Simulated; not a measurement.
Input and command of a plane-wave DFT calculation:

```yaml
crystal:
  lattice:
    - [0.0, 3.0142302854, 3.0142302854]
    - [3.0142302854, 0.0, 3.0142302854]
    - [3.0142302854, 3.0142302854, 0.0]
  atoms:
    - { symbol: Ti, position: [0.0, 0.0, 0.0], spin: 1.69 }
    - { symbol: Cl, position: [0.25, 0.25, 0.25] }
    - { symbol: Cl, position: [0.75, 0.75, 0.75] }
basis:
  ecutwfc: 420
kpoints:
  mp_grid: { grid: [6, 6, 6] }
hamiltonian:
  xc: pbe
scf:
  occupations: { method: gaussian, width: 0.1 }
output:
  forces: true
  stress: true
  eigenvalues: true
  populations: true
magnetization:
  spin_polarized: true
relax:
  adjacent_minimum: "off"
  f_tol: 0.05
  max_steps: 80
  cell: { stress_tol: 0.5 }
```

```bash
dft run input.yaml --threads 1 --pin off --max-ram 2560MiB --backend cpu --events-out ev --progress --plain --runs-dir out
```

Processor: Intel(R) Xeon(R) Processor @ 2.70GHz, 1 thread, on a host shared with other jobs.

Task: Estimate time, memory and problem size.

Result: About 15 s on 1 thread of Intel(R) Xeon(R) Processor @ 2.70GHz (shared host), peak memory 0.37 GiB. It solves 18 bands at 16 k points (the mesh reduced by the symmetry that the task leaves, which can be less than the crystal's) with about 1243 plane waves (on the last cell), in 29 SCF iterations over 4 ionic steps.
